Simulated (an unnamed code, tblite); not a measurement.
# GaSb with GFN2-xTB from a Python script

These are simulated results from tblite 0.8.0, not measurements. The cell was built from a prototype and was relaxed with r2SCAN in plane waves (unnamed code). It may be hypothetical. It is a single sheet, repeated along a and b, with vacuum along c. All runs are without spin polarisation.

In-plane lattice: a = 4.326 Å, b = 4.326 Å, γ = 120.0°; thickness between the outer nuclei 0.65 Å. Ga is surrounded by 3 Sb at 2.58 Å; Sb is surrounded by 3 Ga at 2.58 Å.

tblite solves periodic systems at the zone centre alone, so the script builds a cluster of 3×3×1 conventional cells (18 atoms), which folds in a coarse mesh of k points.

run.py reads:

```python
import json
from ase import Atoms
from ase.build import make_supercell
from ase.units import Bohr, GPa, Hartree
from tblite.interface import Calculator

atoms = Atoms(['Ga', 'Sb'],
              cell=[[4.32609537, 0.0, 0.0], [-2.16304769, 3.74650849, 0.0], [0.0, 0.0, 24.6]],
              scaled_positions=[[0.333333333, 0.666666667, 0.320217403], [0.666666667, 0.333333333, 0.346449264]],
              pbc=True)
cluster = make_supercell(atoms, [[3, 0, 0], [0, 3, 0], [0, 0, 1]])
calc = Calculator('GFN2-xTB', cluster.numbers, cluster.positions / Bohr, lattice=cluster.cell[:] / Bohr, periodic=cluster.pbc)
calc.set('temperature', 0.02 / Hartree)
calc.set('max-iter', 150)
res = calc.singlepoint()
levels = res.get('orbital-energies') * Hartree
nv = round(res.get('orbital-occupations').sum() / 2)
cells = len(cluster) // len(atoms)
out = {'energy_per_cell': res.get('energy') * Hartree / cells, 'homo': levels[nv - 1], 'lumo': levels[nv],
       'stress': (-res.get('virial') * Hartree / cluster.get_volume() / GPa).tolist(), 'charges': res.get('charges')[:len(atoms)].tolist(), 'electrons': 2 * nv / cells}
json.dump(out, open('results.json', 'w'))
for key, value in out.items():
    print(key, value)
```

Command: `python run.py`.

What it printed:

```
------------------------------------------------------------
  cycle        total energy    energy error   density error
------------------------------------------------------------
      1     -30.90735627501  -3.0981686E+01   1.8413992E+00
      2     -30.89991446500   7.4418100E-03   9.7001202E-01
      3     -30.21915713815   6.8075733E-01   1.2288960E+00
      4     -31.02808649436  -8.0892936E-01   2.3140244E-01
      5     -30.69699045361   3.3109604E-01   4.3680938E-01
      6     -31.04448672049  -3.4749627E-01   2.0413912E-02
      7     -31.04457967964  -9.2959153E-05   3.7860109E-02
      8     -31.04466067035  -8.0990709E-05   6.7795663E-03
      9     -31.04469986037  -3.9190027E-05   4.3399565E-03
     10     -31.04474110070  -4.1240326E-05   1.4400771E-03
     11     -31.04474150722  -4.0652288E-07   7.0562566E-04
     12     -31.04474178735  -2.8013081E-07   4.5000835E-04
     13     -31.04474201120  -2.2385018E-07   5.0659121E-04
     14     -31.04474164007   3.7113650E-07   7.3765157E-04
     15     -31.04474188875  -2.4868771E-07   4.6247159E-04
     16     -31.04474202178  -1.3302178E-07   2.6732686E-04
     17     -31.04474206921  -4.7437421E-08   1.5950855E-04
     18     -31.04474209046  -2.1248013E-08   6.5158880E-05
     19     -31.04474209343  -2.9732341E-09   2.1442893E-05
     20     -31.04474209294   4.9433879E-10   2.7250302E-05
     21     -31.04474209330  -3.6307313E-10   2.0851545E-05
     22     -31.04474209390  -5.9370464E-10   8.7129818E-06
------------------------------------------------------------

energy_per_cell -93.86338457155108
homo -9.912315831751691
lumo -8.684007484107417
stress [[0.18620205912228513, -2.7310851619186986e-06, -1.5283903295803184e-08], [-2.7310851619594718e-06, 0.1861982229173342, -4.265401167952818e-09], [-1.528390330226615e-08, -4.265401146201125e-09, -0.11962993406904643]]
charges [-0.07012842306325673, 0.07012533173261248]
electrons 8.0
```

The cycle table is in hartree for the whole cluster, and the lines after it are in eV (the energy for one cell). The printed stress is in GPa and positive in compression, and the pressure is its mean diagonal, here averaged over the vacuum too.

GFN2-xTB gives a gap of 1.23 eV. On the same cell, plane-wave PBE (unnamed code, 12×12×1 k points and the special points) gives a gap of 0.92 eV and r2SCAN a gap of 1.32 eV; on shared hosts these took about 20 and 39 core-seconds on the 2-atom cell. Spin-orbit coupling, left out in all these runs, can cut or reorder the gap by tenths of an eV, up to about 1 eV with Pb or Bi. xTB was fitted to molecules, so gaps, charges and pressures of solids can be far off, and the gap also depends on the size of the cluster.

xTB was fitted mostly to molecules, and a small cluster samples few k points, so gaps, pressures and kinks along a curve can be far from a solid's.

No spin-orbit coupling is included; it can move band edges with weight on the heavy atoms by tenths of an eV.
